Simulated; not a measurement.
Input

```yaml
crystal:
  lattice:
    - [3.2847854856, 0.0, 0.0]
    - [0.0, 3.2847854856, 0.0]
    - [0.0, 0.0, 3.2847854856]
  atoms:
    - { symbol: Pb, position: [0.0, 0.0, 0.0] }
hamiltonian:
  xc: revpbe
  pseudopotentials:
    kind: paw
    paw:
      Pb: "pseudopotentials/Pb.paw"
basis:
  ecutwfc: 420
  fft_grid_basis: typed
kpoints:
  mp_grid: { grid: [16, 16, 16], shift: [0, 0, 0] }
magnetization:
  spin_polarized: false
scf:
  occupations: { method: fermi_dirac, width: 0.1 }
```

and its output:

```
Engine: dft, aarch64-unknown-linux-gnu
Pseudopotentials: kind: paw
Pseudopotential: Pb, paw, valence charge 14, recommended cutoff 420 eV (normal) 
Functional definition: revPBE
  parameter kappa = 1.245
  parameter beta = 0.06672455060314922
  exchange = pbe_x(kappa = kappa, mu = beta*pi^2/3)
  correlation = pbe_c(beta = beta)
Crystal: 1 atoms, lattice volume = 35.442 Å³
Basis set: ecut = 420 eV, 739 PW (Γ)
Bands: 11, of which v1, the nominal top of the filled ones, is band 7 counted from 1 (6 counted from 0)
Symmetry: 48 space group operations
Space group: Pm-3m (ITA 221), of the structure as read, at distance tolerance 3.3e-5 Å
k-points: 165 of 4096
Non-local potential: Pb, projectors of the file, l = 0: 2, l = 1: 2, l = 2: 2, l = 3: 2
PAW form: soft (Blöchl's): semilocal exchange-correlation on the pseudo side does not see the compensation charge
PAW frozen core: Pb, regenerated for the run's functional, and the local potential with it (the file was generated under x = pbe(κ = 0.804, μ = 0.2195149727645171), c = pbe(β = 0.06672455060314922))
PAW one-centre angular grid: Pb, 590 points (default); XC on 64 Gauss nodes
Initial density: superposition of atomic densities (neutral atoms: chi_scale 0, normalization atom), corrected by the library's trained network
Initial wavefunctions: pseudopotential atomic-orbital guess
Functional: x = revpbe(κ = 1.245, μ = 0.2195149727645171), c = pbe(β = 0.06672455060314922)
SCF iter   1: F=—  HF=-11917.098507 eV  |F-HF|=—  |Δ(HF+E_count)|=         —  Δρ=1.62e-3  dr2=6.20e-4  ethr=1.77e-3  ⟨swp⟩=5.5  Hψ=11708  notcnv=0
SCF iter   2: F=—  HF=-11917.097823 eV  |F-HF|=—  |Δ(HF+E_count)|=   6.84e-4  Δρ=5.56e-4  dr2=7.88e-5  ethr=4.43e-6  ⟨swp⟩=2.0  Hψ=4136  notcnv=0
SCF iter   3: F=—  HF=-11917.097837 eV  |F-HF|=—  |Δ(HF+E_count)|=   1.41e-5  Δρ=9.87e-5  dr2=2.40e-6  ethr=5.63e-7  ⟨swp⟩=2.1  Hψ=2917  notcnv=0
SCF iter   4: F=—  HF=-11917.097844 eV  |F-HF|=—  |Δ(HF+E_count)|=   6.42e-6  Δρ=3.56e-5  dr2=3.09e-7  ethr=1.71e-8  ⟨swp⟩=2.0  Hψ=3004  notcnv=0
iter 5 did not close the SCF: its close was put off for the readings that it lacked (scf_convergence_deferred on its scf_iter line)
SCF iter   5: F=-11917.097844 eV  HF=-11917.097844 eV  |F-HF|=2.87e-9  |Δ(HF+E_count)|=   9.25e-8  Δρ=4.49e-6  dr2=5.98e-9  ethr=2.21e-9  ⟨swp⟩=2.1  Hψ=2912  notcnv=0
SCF iter   6: F=-11917.097844 eV  HF=-11917.097844 eV  |F-HF|=1.36e-10  |Δ(HF+E_count)|=   6.31e-9  Δρ=1.03e-6  dr2=4.18e-10  ethr=4.27e-11  ⟨swp⟩=1.0  Hψ=5455  notcnv=0
SCF 1 converged in 6 iterations: F = -11917.097844 eV  dr2 = 4.18e-10
SCF converged after 6 iterations
Free energy (F): -11917.097844 eV
Harris-Foulkes:  -11917.097844 eV  (|F-HF|=1.36e-10)
Internal energy: -11917.074334 eV  (E = F + TS)
E sigma→0 (E₀):  -11917.086089 eV
Entropy (-TS):   -0.023510 eV (-23.510 meV/atom)
Fermi energy:    8.671052 eV
--- Per-component energies (eV) ---
  E_band       = -66.237723
  E_kinetic    = 288.451459
  E_local      = -1160.621519  (includes V_loc(G=0)·N_el)
  E_nonlocal   = 349.533779
  E_hartree    = 461.993782
  E_xc         = -220.116435
  E_vxc        = -131.156203  (∫ρ·V_xc dr)
  E_paw        = -10417.449297  (= ΣΔE_a)
  E_vpaw       = -336.432010  (= ΣTr[D̂ρ^β])
  E_aug_tail   = 0.000052  (compensation charges beyond the density's cutoff)
  E_ewald      = -1218.921492
  E_core_change = 0.055338  (= ΣΔE_core)
  E_smearing   = -0.023510  (= −TS)
  E_closure    = -0.000000  (closes the sum)
  Σ components = -11917.097844   (vs F -11917.097844, Δ=0.00e0)
```

The run behind this needed 1.3 s of wall time on 2 threads of Arm Neoverse V2. The host was shared with other jobs. The program was a development build.
